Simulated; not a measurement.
System: LuN (rock salt type), 2 atoms in the cell.

```yaml
crystal:
  lattice:
    - [0.00000, 2.38000, 2.38000]
    - [2.38000, 0.00000, 2.38000]
    - [2.38000, 2.38000, 0.00000]
  atoms:
    - { symbol: Lu, position: [0.00000, 0.00000, 0.00000] }
    - { symbol: N, position: [0.50000, 0.50000, 0.50000] }
```
Lattice in Å, positions in fractions of it.

Code and potentials: all-electron PAW datasets made for this crystal, 400 eV. Settings: k-mesh 6×6×6 Γ-centred; Fermi–Dirac smearing of 0.02 eV; no spin polarisation; no spin–orbit coupling. For HSE06: exchange singularity: regularized.

Plain PBE gives:

```
Pressure        : 0.05 GPa
Gap on the mesh : none (bands overlap)
```

Q: What changes under HSE06 (450 eV)?

A: The pressure decreases by 0.12 GPa to -0.07 GPa; gap on the mesh: 0.90 eV.

Q: What changes under r²SCAN?

A: The pressure falls by 2.49 GPa to -2.44 GPa; gap on the mesh: 0.25 eV.

The stress includes the program's correction for the finite plane-wave basis.

A gap read on the mesh is an upper bound of this method's gap, since the mesh can miss a band edge. The k-mesh is modest, so these values aren't fully converged in k. Spin–orbit coupling is left out; with heavy elements it can shift the gap and split levels by tenths of an eV. The real crystal is a semiconductor; semilocal functionals such as PBE can close its gap, a known failure.
